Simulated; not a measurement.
The calculation used DFT PBE, scalar-relativistic, plane waves, PAW. All cells share a 420 eV cutoff and Γ-centred k meshes spaced at most about 0.3 Å⁻¹ (about 0.25 or finer for metals, 2π included). No spin polarisation.

All energies are static (0 K, no zero-point motion).

**Question.** Which of these relaxed structures of Rb₃Li₂LaSi₂ is the lowest in energy?
A. Space group Pm (No. 6), monoclinic, a = 7.457 Å, b = 3.987 Å, c = 10.812 Å, β = 103.3°. Around Rb on its first site lie 3 Si at 3.60–3.71 Å, 3 Li at 3.83–3.96 Å, 2 Rb at 3.99 Å, 1 Si at 3.99 Å, 2 Rb at 4.23 Å, 2 La at 4.24 Å and 2 La at 4.55 Å; around Li on its first site lie 2 Li at 2.92 Å, 2 La at 3.75 Å, 4 Rb at 3.78–4.18 Å and 2 Li at 3.99 Å; La has 3 Si at 2.95–3.11 Å, 3 Li at 3.75–3.92 Å, 2 La at 3.99 Å, 2 Rb at 4.24 Å, 2 Rb at 4.55 Å and 1 Li at 4.57 Å; around Si on its first site lie 2 Si at 2.41 Å, 2 La at 2.95 Å, 3 Rb at 3.71–3.72 Å, 2 Si at 3.99 Å and 2 Rb at 3.99 Å; 4 more sites not described.
B. Space group P4mm (No. 99), tetragonal, a = 6.509 Å, c = 8.179 Å. Rb on a site of symmetry 2mm is surrounded by 2 Si at 3.27 Å, 1 Li at 3.27 Å, 2 Si at 3.82 Å, 6 Rb at 4.49–4.60 Å and 2 La at 4.59 Å; Li is surrounded by 1 Rb at 3.27 Å, 2 Si at 3.49 Å, 2 La at 3.66 Å and 2 Rb at 3.73 Å; around La lie 2 Si at 2.89–2.93 Å, 4 Li at 3.66 Å and 8 Rb at 4.59–4.61 Å; Si on its first site has 1 Si at 2.35 Å, 1 La at 2.89 Å and 4 Rb at 3.27 Å; 2 more sites not described.
C. Space group P1 (No. 1), triclinic, a = 4.489 Å, b = 5.136 Å, c = 16.941 Å, α = 87.4°, β = 85.5°, γ = 67.1°. Around Rb on its first site lie 2 Rb at 4.49 Å and 10 Rb at 4.91–5.39 Å; around Li on its first site lie 3 Si at 2.58–2.64 Å, 2 Li at 2.59–2.63 Å, 1 Si at 3.06 Å, 1 La at 3.12 Å, 1 Si at 3.36 Å, 1 La at 3.46 Å, 1 La at 3.69 Å and 1 Rb at 3.72 Å; La has 3 Si at 2.89–3.03 Å, 2 Li at 3.12–3.13 Å, 1 Si at 3.22 Å, 1 Si at 3.43 Å, 1 Li at 3.46 Å, 1 Li at 3.69 Å, 2 Rb at 4.35–4.36 Å, 2 La at 4.49 Å and 1 Rb at 4.66 Å; around Si on its first site lie 1 Si at 2.38 Å, 1 Li at 2.62 Å, 4 Li at 2.82–3.06 Å, 1 La at 3.22 Å, 1 Li at 3.36 Å, 1 La at 3.43 Å and 2 Rb at 3.67–3.76 Å; 4 more sites not described.
D. Space group C2/m (No. 12), monoclinic, a = 12.995 Å, b = 5.652 Å, c = 10.747 Å, β = 103.7°. Rb on a site of symmetry 2/m is surrounded by 6 Rb at 4.30–4.54 Å; Li is surrounded by 2 Si at 2.59 Å, 2 Li at 2.83 Å, 2 La at 3.54 Å and 2 Rb at 3.76 Å; La is surrounded by 4 Si at 3.07 Å, 4 Li at 3.54 Å and 4 Rb at 4.41 Å; around Si lie 1 Si at 2.41 Å, 2 Li at 2.59 Å, 2 La at 3.07 Å and 2 Rb at 3.49–3.69 Å; 1 more site not described.

**Answer.** C. The next of these, D, lies 192 meV/atom higher. Counting La, Li or Rb atoms around Si (for each partner element, those within 1.25 times its shortest distance or 1.15 times the sum of covalent radii, where it is the nearest in units of that sum or under 1.3; a plus sign parts groups by distance over the sum of covalent radii; a slash parts the counts of unlike sites): C has Si 3+4/9; D has Si 6; A has Si 2+5/6+1; B has Si 1+4/5. C holds Si–Si pairs (shortest 2.38 Å); D holds Si–Si pairs (shortest 2.41 Å); A holds Si–Si chains (shortest 2.41 Å); B holds Si–Si pairs (shortest 2.35 Å). Origin: A, B and D, invented; C, invented, then shaken at random and relaxed again.

The k mesh leaves some 4 meV/atom of noise in the energy of each metallic cell. Cells relaxed within their symmetry can be saddle points. Some structure types and database cells were kept out of the candidates from the start, so a known form may be missing.
